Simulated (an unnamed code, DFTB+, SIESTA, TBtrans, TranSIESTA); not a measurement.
# Transport through C5 chain between two Ag chains (relaxed at zero bias, lead layers held)

Aim: how much does the transmission of C5 chain between two Ag chains (relaxed at zero bias, lead layers held) hang on the level of theory, and what does each level cost? The current runs along the third cell vector; the first and last atoms are layers of the leads.

Main program and level: SIESTA 5.4.2, the unnamed code, TranSIESTA 5.4.2, TBtrans 5.4.2 and DFTB+ 25.1 with libNEGF; PBE, numerical atomic orbitals (DZP), PseudoDojo norm-conserving files converted to PSML; other levels are named step by step, in the first sound run; inputs show where later runs differ.

**1. The starting structure**

The cell holds 15 atoms: 10 Ag and 5 C. Its edges and angles: a = 9.000 Å, b = 9.000 Å, c = 32.908 Å, α = 90.0°, β = 90.0°, γ = 90.0°. Regions: left electrode layer, 3 atoms (3 Ag); scattering region, 9 atoms (4 Ag and 5 C); right electrode layer, 3 atoms (3 Ag). Vacuum lies along a and b. The structure's axis is c.

As a file:

```cif
data_structure
_symmetry_space_group_name_H-M 'P 1'
_symmetry_Int_Tables_number 1
_cell_length_a 9.0000
_cell_length_b 9.0000
_cell_length_c 32.9084
_cell_angle_alpha 90.000
_cell_angle_beta 90.000
_cell_angle_gamma 90.000
_cell_volume 2665.58
loop_
_atom_site_label
_atom_site_type_symbol
_atom_site_fract_x
_atom_site_fract_y
_atom_site_fract_z
_atom_site_occupancy
Ag1 Ag 0.50000 0.50000 0.04042 1
Ag2 Ag 0.50000 0.50000 0.12125 1
Ag3 Ag 0.50000 0.50000 0.20208 1
Ag4 Ag 0.50000 0.50000 0.28291 1
Ag5 Ag 0.50000 0.50000 0.36374 1
C6 C 0.50000 0.50000 0.42190 1
C7 C 0.50000 0.50000 0.45928 1
C8 C 0.50000 0.50000 0.50000 1
C9 C 0.50000 0.50000 0.53738 1
C10 C 0.50000 0.50000 0.57810 1
Ag11 Ag 0.50000 0.50000 0.63626 1
Ag12 Ag 0.50000 0.50000 0.71709 1
Ag13 Ag 0.50000 0.50000 0.79792 1
Ag14 Ag 0.50000 0.50000 0.87875 1
Ag15 Ag 0.50000 0.50000 0.95958 1
```

**2. Relaxing the channel**

Contact distances set the coupling to the leads, so they are relaxed before any transport step; the lead layers are held so that they stay copies of the electrode cell.

File RELAX.fdf:

```
SystemLabel RELAX
NumberOfAtoms 15
NumberOfSpecies 2
%block ChemicalSpeciesLabel
  1 47 Ag
  2 6 C
%endblock ChemicalSpeciesLabel
LatticeConstant 1.0 Ang
%block LatticeVectors
  9.000000 0.000000 0.000000
  0.000000 9.000000 0.000000
  0.000000 0.000000 32.908400
%endblock LatticeVectors
AtomicCoordinatesFormat Ang
%block AtomicCoordinatesAndAtomicSpecies
  4.500000 4.500000 1.330000 1
  4.500000 4.500000 3.990000 1
  4.500000 4.500000 6.650000 1
  4.500000 4.500000 9.310000 1
  4.500000 4.500000 11.970000 1
  4.500000 4.500000 13.884200 2
  4.500000 4.500000 15.114200 2
  4.500000 4.500000 16.454200 2
  4.500000 4.500000 17.684200 2
  4.500000 4.500000 19.024200 2
  4.500000 4.500000 20.938400 1
  4.500000 4.500000 23.598400 1
  4.500000 4.500000 26.258400 1
  4.500000 4.500000 28.918400 1
  4.500000 4.500000 31.578400 1
%endblock AtomicCoordinatesAndAtomicSpecies
XC.Functional GGA
XC.Authors PBE
PAO.BasisSize DZP
PAO.EnergyShift 0.01 Ry
PAO.SplitNorm 0.15
Mesh.Cutoff 300 Ry
ElectronicTemperature 800 K
Spin non-polarized
MaxSCFIterations 100
SCF.MustConverge false
SCF.DM.Tolerance 0.0002
SCF.H.Tolerance 0.002 eV
SCF.Mixer.Method Pulay
SCF.Mixer.Weight 0.1
SCF.Mixer.History 10
WriteMullikenPop 1
%block kgrid.MonkhorstPack
  1 0 0 0.0
  0 1 0 0.0
  0 0 3 0.0
%endblock kgrid.MonkhorstPack
MD.TypeOfRun Broyden
MD.Steps 40
MD.MaxForceTol 0.05 eV/Ang
MD.MaxDispl 0.15 Ang
Geometry.Must.Converge false
WriteForces true
WriteMDXmol true
%block Geometry.Constraints
  atom [1 -- 3]
  atom [13 -- 15]
%endblock Geometry.Constraints
```

On the command line:

```
> OMP_NUM_THREADS=1 mpirun -n 2 siesta RELAX.fdf > relax.out
```

The log of the run:

```text
[set-up: chosen lines alone; mixer, timer, moment and ruler lines and repeats of a warning are left out throughout]
                           *  WELCOME TO SIESTA  *
reinit: Reading from file RELAX.fdf
reinit: System Label: RELAX
Semicore shell(s) with  8 electrons included in the valence for Ag
%block PAO.Basis                 # Define Basis set
# WARNING: This information might be incomplete!
Ag                    5                    # Species label, number of l-shells
 n=4   0   1                         # n, l, Nzeta
   2.481
   1.000
 n=5   0   2                         # n, l, Nzeta
   6.899      5.057
   1.000      1.000
 n=4   1   1                         # n, l, Nzeta
   2.799
   1.000
 n=5   1   1                         # n, l, Nzeta
   6.899
   1.000
 n=4   2   2                         # n, l, Nzeta
   4.369      2.859
   1.000      1.000
C                     2                    # Species label, number of l-shells
 n=2   0   2                         # n, l, Nzeta
   4.484      3.048
   1.000      1.000
 n=2   1   2 P   1                   # n, l, Nzeta, Polarization, NzetaPol
   5.436      3.692
   1.000      1.000
%endblock PAO.Basis
siesta: System type = chain
initatomlists: Number of atoms, orbitals, and projectors:     15   255   220
redata: Spin configuration                          = none
redata: Mesh Cutoff                                 =   300.0000 Ry
redata: Max. number of SCF Iter                     =      100
Total number of electrons:   210.000000
siesta: k-grid: Number of k-points = 2
  [ 1 -- 3 ]
  [ 13 -- 15 ]
                        Begin Broyden opt. move =      0
Attempting to read DM from file... Failed...
InitMesh: MESH = 96 x 96 x 360 = 3317760
InitMesh: Mesh cutoff (required, used) =   300.000   314.456 Ry
[...]
iscf     Eharris(eV)        E_KS(eV)     FreeEng(eV)     dDmax    Ef(eV) dHmax(eV)
   scf:    1   -42391.076644   -42770.448783   -42770.923682  1.914564 -2.276913 45.506321
   scf:    2   -42692.306491   -42867.239608   -42867.420356  1.611482 -2.989683 53.015933
   scf:    3   -42972.340235   -42944.280361   -42944.310086  0.925902 -3.569417 17.298305
   scf:    4   -42953.047458   -42952.016713   -42952.202420  0.461637 -3.820188  8.825877
   scf:    5   -42938.532991   -42949.447224   -42949.706538  0.378666 -4.085920 10.143068
   scf:    6   -42937.783344   -42952.878815   -42952.911774  0.361208 -3.973740  9.297357
   scf:    7   -42952.883596   -42952.904620   -42952.943601  0.046918 -4.022896  9.066939
   scf:    8   -42958.177425   -42956.392008   -42956.597051  0.125481 -4.182082  2.977769
   scf:    9   -42955.676145   -42956.652864   -42956.913223  0.089078 -4.234928  2.027312
   scf:   10   -42946.156833   -42953.798152   -42953.885411  0.143249 -4.138479  7.892907
   scf:   11   -42957.710349   -42956.172450   -42956.364844  0.059768 -4.197069  3.769852
   scf:   12   -42951.652650   -42955.717689   -42955.986588  0.124681 -4.279832  4.718036
[... 170 or more further cycles, with the geometry moves between them ...]
   scf:    6   -42957.492232   -42957.492191   -42957.737802  0.000077 -4.254746  0.002176
   scf:    7   -42957.492122   -42957.492157   -42957.737802  0.000053 -4.254779  0.001366
SCF Convergence by DM+H criterion
max |DM_out - DM_in|         :     0.0000525211
max |H_out - H_in|      (eV) :     0.0013662610
SCF cycle converged after 7 iterations
[...]
siesta: E_KS(eV) =           -42957.4922
[...]
Max    0.063980    constrained
[...]
Begin Broyden opt. move =     12
[...]
InitMesh: MESH = 96 x 96 x 360 = 3317760
InitMesh: Mesh cutoff (required, used) =   300.000   314.456 Ry
[...]
iscf     Eharris(eV)        E_KS(eV)     FreeEng(eV)     dDmax    Ef(eV) dHmax(eV)
   scf:    1   -42957.457498   -42957.487168   -42957.735010  0.003215 -4.256993  0.265642
   scf:    2   -42950.652424   -42955.281483   -42955.405438  0.104277 -4.179135  6.879247
   scf:    3   -42957.491188   -42957.492856   -42957.737631  0.100249 -4.254304  0.074496
   scf:    4   -42957.488475   -42957.491291   -42957.737608  0.002364 -4.255941  0.083212
   scf:    5   -42957.493443   -42957.492694   -42957.737896  0.001678 -4.254969  0.033820
   scf:    6   -42957.491966   -42957.492366   -42957.737950  0.000555 -4.255399  0.004596
   scf:    7   -42957.492273   -42957.492320   -42957.737948  0.000105 -4.255505  0.009108
   scf:    8   -42957.492588   -42957.492459   -42957.737951  0.000193 -4.255387  0.004511
   scf:    9   -42957.492261   -42957.492362   -42957.737951  0.000137 -4.255509  0.005196
   scf:   10   -42957.492470   -42957.492417   -42957.737952  0.000076 -4.255459  0.000149
SCF Convergence by DM+H criterion
max |DM_out - DM_in|         :     0.0000756496
max |H_out - H_in|      (eV) :     0.0001492228
SCF cycle converged after 10 iterations
[...]
siesta: E_KS(eV) =           -42957.4924
[...]
Max    0.016865    constrained
[...]
outcoor: Relaxed atomic coordinates (Ang):
[...]
siesta: Final energy (eV):
siesta:  Band Struct. =   -6339.762105
siesta:       Kinetic =   15046.897231
siesta:       Hartree =   33800.231697
siesta:         Edftu =       0.000000
siesta:       Eso     =       0.000000
siesta:    Ext. field =       0.000000
siesta:         Exch. =   -6226.306166
siesta:         Corr. =    -358.413144
siesta:     Bulk bias =       0.000000
siesta:   Exch.-corr. =   -6584.719309
siesta:  Ion-electron =  -83407.652884
siesta:       Ion-ion =   -1812.249151
siesta:       Ekinion =       0.000000
siesta: D3 dispersion =       0.000000
siesta:         Total =  -42957.492417
siesta:         Fermi =      -4.255459
siesta: Atomic forces (eV/Ang):
siesta:      1   -0.000000    0.000000   -0.023214
siesta:      2    0.000000    0.000000    0.035822
siesta:      3   -0.000000   -0.000000   -0.447073
siesta:      4    0.000000   -0.000000    0.016865
siesta:      5   -0.000000   -0.000000    0.010623
siesta:      6    0.000000    0.000000    0.007928
siesta:      7    0.000000    0.000000    0.005163
siesta:      8   -0.000000    0.000000   -0.002790
siesta:      9   -0.000000   -0.000000    0.011586
siesta:     10    0.000000   -0.000000    0.003538
siesta:     11    0.000000    0.000000    0.005522
siesta:     12    0.000000   -0.000000    0.011550
siesta:     13   -0.000000    0.000000    0.372987
siesta:     14    0.000000   -0.000000   -0.037180
siesta:     15   -0.000000    0.000000    0.023423
siesta: ----------------------------------------
siesta:    Tot   -0.000000   -0.000001   -0.005251
[...]
WARNING: BASIS_ENTHALPY and BASIS_HARRIS_ENTHALPY files are deprecated. They will be removed in future releases.
[...]
Mulliken Atomic Populations:
Atom #   charge [q] valence [e]  Species
     1     0.007725   18.992275  Ag
     2    -0.017630   19.017630  Ag
     3     0.041765   18.958235  Ag
     4    -0.069686   19.069686  Ag
     5     0.122101   18.877899  Ag
     6    -0.110039    4.110039  C
     7     0.013917    3.986083  C
     8     0.023591    3.976409  C
     9     0.014353    3.985647  C
    10    -0.110561    4.110561  C
    11     0.122848   18.877152  Ag
    12    -0.070157   19.070157  Ag
    13     0.042155   18.957845  Ag
    14    -0.017754   19.017754  Ag
    15     0.007373   18.992627  Ag
--------------------
 Total    -0.000000
[...]
Job completed
Job completed
```

Run time: 6.4 min. Hardware: 2 MPI ranks of Intel Xeon Platinum 8559C (Emerald Rapids), shared host; peak memory 0.82 GiB.

Relaxation path:

```tsv
step	energy less that of the first step (eV)
1	0.0000
2	4.2294
3	-0.4656
4	-0.5386
5	-0.5629
6	-0.5874
7	-0.5938
8	-0.6069
9	-0.6227
10	-0.6249
11	-0.6252
12	-0.6252
```

The atoms that moved most (Å):

```tsv
atom	dx	dy	dz	length
Ag5	0.000	0.000	-0.147	0.147
Ag11	0.000	0.000	0.126	0.126
Ag4	0.000	0.000	-0.083	0.083
C9	0.000	0.000	0.079	0.079
Ag12	0.000	0.000	0.071	0.071
C6	0.000	0.000	-0.061	0.061
C10	0.000	0.000	0.037	0.037
C8	0.000	0.000	-0.012	0.012
```

Numbers from this step:

- free energy: -42957.7380 eV
- Fermi energy: -4.255 eV
- orbitals: 255
- largest force component on a free atom: 0.01687 eV/Å
- geometry steps: 13

The path lists 12 of the run's 13 geometries; the energy of the last one is missing from the table. From the first geometry to the last the energy changes by -0.625 eV.

(Continued in part 2 of 6.)

[Logs are printed without paths, hosts, clocks, repeated set-up lines and the standing remarks that a program may print on its own settings, such as how far it seeks lower states.]

[Hosts, paths, dates, database ids (printed as entryN), source tags and the programs' standing remarks are cut or masked in the printed files.]

[The hand estimate by Mott's formula is printed only where it lies within 25 % of the full integral.]
